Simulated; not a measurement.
input.yaml

```yaml
crystal:
  lattice:
    - [2.7304541471, 0.0, 0.0]
    - [-1.3652270736, 2.3646426553, 0.0]
    - [0.0, 0.0, 9.0571669466]
  atoms:
    - { symbol: Si, position: [0.0, 0.0, 0.0] }
    - { symbol: Si, position: [0.0, 0.0, 0.5] }
    - { symbol: Si, position: [0.3333333333, 0.6666666667, 0.25] }
    - { symbol: Si, position: [0.6666666667, 0.3333333333, 0.75] }
hamiltonian:
  xc: rpbe
  pseudopotentials:
    kind: paw
    paw:
      Si: "pseudopotentials/Si.paw"
basis:
  ecutwfc: 420
  fft_grid_basis: typed
kpoints:
  mp_grid: { grid: [15, 15, 4], shift: [0, 0, 0] }
magnetization:
  spin_polarized: false
scf:
  occupations: { method: fermi_dirac, width: 0.1 }
  lower_state_search: "off"
output:
  stress: true
  write_density: true
  write_potential: true
  elf: true
  volumetric_format: npy
```

Terminal output

```
Engine: dft, x86_64-unknown-linux-gnu
Pseudopotentials: kind: paw
Pseudopotential: Si, paw, valence charge 4, recommended cutoff 420 eV (normal) 
Functional definition: RPBE
  parameter kappa = 0.804
  parameter beta = 0.06672455060314922
  exchange = rpbe_x(kappa = kappa, mu = beta*pi^2/3)
  correlation = pbe_c(beta = beta)
Crystal: 4 atoms, lattice volume = 58.478 Å³
Basis set: ecut = 420 eV, 1165 PW (Γ)
Bands: 12, of which v1, the nominal top of the filled ones, is band 8 counted from 1 (7 counted from 0)
Symmetry: 24 space group operations
Space group: P63/mmc (ITA 194), of the structure as read, at distance tolerance 3.9e-5 Å
k-points: 81 of 900
Non-local potential: Si, projectors of the file, l = 0: 2, l = 1: 2, l = 2: 2
PAW form: soft (Blöchl's): semilocal exchange-correlation on the pseudo side does not see the compensation charge
PAW frozen core: Si, regenerated for the run's functional, and the local potential with it (the file was generated under x = pbe(κ = 0.804, μ = 0.2195149727645171), c = pbe(β = 0.06672455060314922))
PAW one-centre angular grid: Si, 110 points (default); XC on 64 Gauss nodes
Initial density: superposition of atomic densities (neutral atoms: chi_scale 0, normalization atom), corrected by the library's trained network
Initial wavefunctions: pseudopotential atomic-orbital guess
Functional: x = rpbe, c = pbe(β = 0.06672455060314922)
SCF iter   1: F=—  HF=-2553.400679 eV  |F-HF|=—  |Δ(HF+E_count)|=         —  Δρ=4.09e-3  dr2=8.29e-3  ethr=1.77e-3  ⟨swp⟩=6.2  Hψ=14603  notcnv=0  defer=3
automatic band count: the SCF goes on with 16 bands, as 12 were too few: the levels above may hold too much charge
SCF iter   2: F=—  HF=-2553.399844 eV  |F-HF|=—  |Δ(HF+E_count)|=   8.34e-4  Δρ=2.54e-3  dr2=3.29e-3  ethr=5.18e-5  ⟨swp⟩=1.0  Hψ=1957  notcnv=0  defer=2
SCF iter   3: F=—  HF=-2553.399003 eV  |F-HF|=—  |Δ(HF+E_count)|=   8.41e-4  Δρ=1.04e-4  dr2=3.59e-6  ethr=2.06e-5  ⟨swp⟩=2.0  Hψ=1821  notcnv=0  defer=2
SCF iter   4: F=—  HF=-2553.399006 eV  |F-HF|=—  |Δ(HF+E_count)|=   3.08e-6  Δρ=1.75e-5  dr2=4.19e-7  ethr=2.24e-8  ⟨swp⟩=2.0  Hψ=1817  notcnv=0  defer=2
iter 5 did not close the SCF: its close was put off for the readings that it lacked (scf_convergence_deferred on its scf_iter line)
SCF iter   5: F=-2553.399006 eV  HF=-2553.399006 eV  |F-HF|=1.80e-8  |Δ(HF+E_count)|=   1.06e-9  Δρ=4.97e-6  dr2=2.71e-8  ethr=2.62e-9  ⟨swp⟩=2.0  Hψ=1578  notcnv=0  defer=2
SCF iter   6: F=-2553.399006 eV  HF=-2553.399006 eV  |F-HF|=4.50e-11  |Δ(HF+E_count)|=   5.08e-9  Δρ=1.66e-6  dr2=9.44e-10  ethr=1.69e-10  ⟨swp⟩=7.1  Hψ=7126  notcnv=0
SCF 1 converged in 6 iterations: F = -2553.399006 eV  dr2 = 9.44e-10
SCF converged after 6 iterations
Free energy (F): -2553.399006 eV
Harris-Foulkes:  -2553.399006 eV  (|F-HF|=4.50e-11)
Internal energy: -2553.336690 eV  (E = F + TS)
E sigma→0 (E₀):  -2553.367848 eV
Entropy (-TS):   -0.062316 eV (-15.579 meV/atom)
Fermi energy:    10.664824 eV
--- Per-component energies (eV) ---
  E_band       = 80.114499
  E_kinetic    = 162.681559
  E_local      = 11.925591  (includes V_loc(G=0)·N_el)
  E_nonlocal   = 98.714024
  E_hartree    = 1.655403
  E_xc         = -223.883951
  E_vxc        = -190.296525  (∫ρ·V_xc dr)
  E_paw        = -2060.070717  (= ΣΔE_a)
  E_vpaw       = -6.220940  (= ΣTr[D̂ρ^β])
  E_aug_tail   = 0.000030  (compensation charges beyond the density's cutoff)
  E_ewald      = -544.262697
  E_core_change = -0.095933  (= ΣΔE_core)
  E_smearing   = -0.062316  (= −TS)
  E_closure    = -0.000000  (closes the sum)
  Σ components = -2553.399006   (vs F -2553.399006, Δ=0.00e0)
--- Stress (GPa, compression-positive) ---
       -0.763294      -0.000000      -0.000000
       -0.000000      -0.763294      -0.000000
       -0.000000      -0.000000       1.372323
  P = ⅓ Tr σ = -0.0514 GPa (-0.514 kbar)
--- Band table (eV; the first three rows and the last of 81) ---
  k-point 0: bands = ["-3.6957", "-1.9332", "-1.9314", "2.8869", "3.7016", "11.6755", "11.6769", "19.1653", "19.1653", "19.7162", "19.7162", "20.4042", "20.4042", "21.2815", "21.2815", "21.4948"]
  k-point 1: bands = ["-3.5850", "-2.7017", "-0.9484", "1.6314", "5.1566", "9.3217", "14.1772", "19.2359", "19.2359", "19.3757", "19.6389", "19.6389", "20.3899", "20.3899", "20.9546", "20.9546"]
  k-point 2: bands = ["-3.2532", "-3.2532", "0.2446", "0.2446", "7.1399", "7.1399", "16.7780", "16.7780", "19.4261", "19.4261", "19.4261", "19.4261", "20.5657", "20.5657", "20.5657", "20.5657"]
  k-point 80: bands = ["4.9341", "4.9341", "5.0607", "5.0607", "5.6855", "5.6855", "8.3316", "8.3316", "8.3641", "8.3641", "9.2042", "9.2042", "14.5771", "14.5771", "14.7957", "14.7957"]
```

Launched by

```sh
dft run input.yaml --threads 2 --pin off --max-ram 5120MiB --backend cpu --events-out ev --progress --plain --runs-dir out
```

On 2 threads of Intel(R) Xeon(R) Platinum 8488C (Sapphire Rapids) (shared host) this took about 3.4 s of wall time and 6.1 s of CPU time.
